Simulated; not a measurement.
# What a trial cell of CuSn₃ relaxes into

Level of theory: DFT PBE, scalar-relativistic, plane waves, PAW. Cutoff 420 eV, Γ-centred k mesh, Gaussian smearing, no spin polarisation in the final step.

A relaxed cell is given with its space group left out.

```xyz
4
Lattice="5.1248 0.0000 0.0000 0.0000 5.1248 0.0000 0.0000 0.0000 5.1248" Properties=species:S:1:pos:R:3 pbc="T T T"
Cu    0.0000    0.0000    0.0000
Sn    2.5624    0.0000    0.0000
Sn    0.0000    2.5624    0.0000
Sn    0.0000    0.0000    2.5624
```

Energies over the elements count from the elements' standard structures at the same level, with no empirical corrections.

(1) What space group does it have?

(2) What is its formation energy per atom?

(3) Is it a metal?

## Answers

(1) Pm-3m (No. 221). Conventional cell: a = 5.125 Å. Around Cu lie 6 Sn at 2.56 Å; Sn is coordinated by 2 Cu at 2.56 Å.

(2) 0.45 eV/atom.

(3) Yes, bands cross the Fermi level on the 10×10×10 mesh.

The final run used a 10×10×10 mesh on its 4-atom cell and 0.10 eV smearing. For metals, differences of a few meV/atom aren't resolved. The cell came from a trial start, so CuSn₃ may not exist in this structure.

Cost: 3 runs of about 1.8 core-minutes in all, on Intel Xeon Platinum 8259CL (Skylake/Cascade Lake) (shared hosts).